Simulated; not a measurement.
Method: DFT PBE, scalar-relativistic, plane waves, PAW. All cells share a 420 eV cutoff and Γ-centred k meshes spaced about 0.3 Å⁻¹ or finer (0.25 for metals, 2π included). No spin polarisation in the final relaxations.

These are static total energies at zero pressure. All come from trial cells, and lower structures may exist.

Question: Which of these relaxed structures of Hf₄Si is the lowest in energy?
A.

```
Hf Si
1.0
     3.19385    0.00000    0.00000
    -1.59693    2.76596    0.00000
     0.00000    0.00000   11.90792
Hf Si
4 1
Direct
  0.66667 0.33333 0.81802
  0.33333 0.66667 0.18198
  0.66667 0.33333 0.38935
  0.33333 0.66667 0.61065
  0.00000 0.00000 0.00000
```

B.

```
Hf Si
1.0
    -3.48034    3.48034    2.10302
     3.48034   -3.48034    2.10302
     3.48034    3.48034   -2.10302
Hf Si
4 1
Direct
  0.19926 0.38896 0.58822
  0.38896 0.80074 0.18971
  0.61104 0.19926 0.81029
  0.80074 0.61104 0.41178
  0.00000 0.00000 0.00000
```

C.

```
Hf Si
1.0
    -1.73449    1.73449    8.47619
     1.73449   -1.73449    8.47619
     1.73449    1.73449   -8.47619
Hf Si
4 1
Direct
  0.19100 0.19100 0.00000
  0.58379 0.58379 0.00000
  0.41621 0.41621 0.00000
  0.80900 0.80900 0.00000
  0.00000 0.00000 0.00000
```

D.

```
Hf Si
1.0
     6.25103    0.00000    0.00000
     0.00000    6.25103    0.00000
     0.00000    0.00000    5.52189
Hf Si
8 2
Direct
  0.66199 0.16199 0.74760
  0.83801 0.66199 0.74760
  0.33801 0.16199 0.25240
  0.66199 0.83801 0.25240
  0.16199 0.33801 0.74760
  0.83801 0.33801 0.25240
  0.16199 0.66199 0.25240
  0.33801 0.83801 0.74760
  0.50000 0.50000 0.00000
  0.00000 0.00000 0.00000
```

Answer: D. It has space group P4/nbm (No. 125); the next, C, with space group I4/mmm (No. 139), lies 18 meV/atom higher. Counting Hf atoms around Si (those within 1.25 times the shortest such distance or 1.15 times the sum of covalent radii, 1.27 where that leaves under three; a plus sign parts nearer from farther groups), the lowest has Si 8 and the next has Si 8+2.

Spin–orbit coupling, which can matter for Hf, is left out. With atoms moved at random, I4/m (by 25 meV/atom) fell into a lower structure; P4/nbm came back. Without a clear test, and held by symmetry: I4/mmm and P-3m1.

Some structure types and database cells were kept out of the candidates from the start, so a known form may be missing.

Cost: 8 of the runs behind this (PBE cell relaxation; inputs of 5 to 10 atoms) needed 8.6 s to 1.7 min of wall time each (median 31 s), on one thread of AMD EPYC 9R45 (Zen 5). Launch command: `dft run input.yaml --threads 1 --pin off --max-ram 2560MiB --backend cpu --events-out ev --progress --plain --runs-dir out`. The hosts were shared with other jobs. The program was a development build.
